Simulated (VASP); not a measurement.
# MgO, Bader charges: which settings are enough?

MgO, Fm-3m (no. 225), 2 atoms in the cell. LDA, Bader analysis of the density; PAW potentials Mg, O (LDA set). VASP 6.6.1.

Wanted: Bader charges within 0.02 e; Bader volumes within 2 %.

Bader charges: positive where electrons are lost; found after the run by Yu and Trinkle's weights, with regions from AECCAR0 + AECCAR2 (from CHGCAR where LAECHG is off, as in the naive input) and electrons from CHGCAR.

POSCAR:
```
MgO
1.0
    0.0000000000      2.0970013927      2.0970013927
    2.0970013927      0.0000000000      2.0970013927
    2.0970013927      2.0970013927      0.0000000000
Mg O
1 1
Direct
    0.0000000000      0.0000000000      0.0000000000
    0.5000000000      0.5000000000      0.5000000000
```

The series start from Fine FFT grid: 48 × 48 × 48; Cutoff ENCUT (eV): 500; k mesh: 9 × 9 × 9; PREC: Accurate. Each series keeps the choices made before it, and each single choice may use up half of a tolerance.

## Fine FFT grid

| Fine FFT grid | Bader charges, largest deviation (e) | Bader volumes, largest deviation against the largest value | SCF iterations | Time (s) |
|---|---|---|---|---|
| 28 × 28 × 28 | 0.012 | 0.63 % | 11 | 8.8 |
| 36 × 36 × 36 | 0.007 | 0.39 % | 11 | 9.4 |
| 48 × 48 × 48 | 0.004 | 0.22 % | 11 | 10 |
| 70 × 70 × 70 | 0.001 | 0.079 % | 11 | 16 |
| 96 × 96 × 96 (reference) | 0.000 | 0 % | 11 | 22 |

## Cutoff ENCUT (eV)

| Cutoff ENCUT (eV) | Bader charges, largest deviation (e) | Bader volumes, largest deviation against the largest value | SCF iterations | Time (s) |
|---|---|---|---|---|
| 300 | 0.013 | 0.84 % | 11 | 5.8 |
| 400 | 0.003 | 0.087 % | 11 | 6.3 |
| 500 | 0.001 | 0.051 % | 11 | 9.4 |
| 700 (reference) | 0.000 | 0 % | 11 | 10 |

## k mesh

| k mesh | Bader charges, largest deviation (e) | Bader volumes, largest deviation against the largest value | SCF iterations | Time (s) |
|---|---|---|---|---|
| 4 × 4 × 4 | 0.001 | 0.0072 % | 11 | 3.0 |
| 6 × 6 × 6 | 0.000 | 0.0072 % | 11 | 4.0 |
| 9 × 9 × 9 | 0.000 | 0 % | 11 | 6.3 |
| 11 × 11 × 11 (reference) | 0.000 | 0 % | 11 | 7.3 |

## PREC

| PREC | Bader charges, largest deviation (e) | Bader volumes, largest deviation against the largest value | SCF iterations | Time (s) |
|---|---|---|---|---|
| Accurate | 0.000 | 0 % | 11 | 3.0 |
| Normal | 0.000 | 0.0072 % | 11 | 2.6 |

## Question

The rows run from the loosest to the tightest (no order: PREC). For each series: choose the loosest value from which every tighter one stays within half of the tolerance; where there is no order, keep the first row unless others stay within half of the tolerance and take at least 30 % less time, and then take the fastest.

## Answer

- Fine FFT grid: 36 × 36 × 36
- Cutoff ENCUT (eV): 400
- k mesh: 4 × 4 × 4
- PREC: Accurate

## All choices together

| Input | Bader charges, largest deviation (e) | Bader volumes, largest deviation against the largest value | Time (s) |
|---|---|---|---|
| pseudo valence density as the reference, default grid (naive) | 0.370 | 33 % | 4.0 |
| chosen settings | 0.004 | 0.31 % | 3.0 |
| reference settings throughout | 0.000 | 0 % | 25 |

The tolerance is met.

Values of the reference run: Bader charges: 1.63, -1.63 e; Bader volumes: 4.584, 13.86 Å³.

## The input

INCAR:
```
PREC     = Accurate       # precision mode
ENCUT    = 400            # plane-wave cutoff, eV
EDIFF    = 1E-6           # SCF threshold, eV
ISMEAR   = 0              # smearing method
SIGMA    = 0.02           # smearing width, eV
LASPH    = True           # aspherical terms in the spheres
LREAL    = False          # projectors in reciprocal space
ALGO     = Normal         # electronic algorithm
NELM     = 120            # most SCF steps
LWAVE    = False          # write WAVECAR
LCHARG   = True           # write CHGCAR
NBANDS   = 11             # bands
KPAR     = 2            
GGA      = CA             # functional
LAECHG   = True         
LORBIT   = 11             # projections on sites
NGXF     = 36           
NGYF     = 36           
NGZF     = 36            
```

KPOINTS:
```
Automatic mesh
0
Gamma
  4 4 4
  0 0 0
```

Commands:
```
cat potpaw_LDA.64/Mg/POTCAR potpaw_LDA.64/O/POTCAR > POTCAR
mpirun -np 2 vasp_std > vasp.out
# then, outside VASP: Bader regions from AECCAR0 + AECCAR2, electrons from CHGCAR
```

Limits: the charges usually drift with the spacing of the fine grid, so the finest grid run can still be off by some thousandths to hundredths of an electron.

The chosen input took VASP 6.6.1 3.0 s on 2 cores (AMD EPYC 7R43 (Zen 3)), a shared host.

## An input that fails: density file switched off

It ends without the result that was asked for.

Changes against the starting input:
```
- LCHARG = True
+ LCHARG = False
```
